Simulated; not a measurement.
## Notes on CsCl

```xyz
2
Lattice="0.0000 3.3552 3.3552 3.3552 0.0000 3.3552 3.3552 3.3552 0.0000" Properties=species:S:1:pos:R:3 pbc="T T T"
Cs    0.0000    0.0000    0.0000
Cl    3.3552    3.3552    3.3552
```

The numbers come from plane-wave PAW DFT: PBE, no spin polarisation, 420 eV, 7×7×7 Γ-centred k points, fermi-dirac occupations (width 0.1 eV). Nothing was relaxed.

(1) Is it stable against the elements?

(2) Is there a gap, and of what kind?

(3) Is the cell too large or too small?

(4) Which element gives electrons and which takes them?

(5) What do density and ELF say about some of the short contacts?

Origin: a known structure type with other elements, at an estimated volume, so it need not be a known compound.

Answers

(1) -1.96 eV an atom against the elements' usual phases (free molecules for gases, crystals otherwise, with no correction for O₂ or N₂), so it is bound against them; other compounds may still compete. Relaxing would lower it.

(2) The gap is 5.22 eV, indirect (the least direct gap found is 5.27 eV).

(3) The pressure is 2.9 GPa (compression positive), so with the atoms held at these fractions the cell would first expand.

(4) Bader charges in e: Cs +0.83, Cl -0.83. In the mean Cs gives up most and Cl takes most.

(5) Cs–Cl at 3.36 Å: least valence density 0.10 e/Å³ and ELF 0.07 there, a closed-shell (ionic or weak) contact. These are pseudo-fields; inside the PAW spheres they differ from the all-electron ones.

Time and hardware: the run behind this (2 atoms in its input, 3 SCF iterations) took 6.6 s (wall time) on one thread (processor not recorded). The program was a development build.
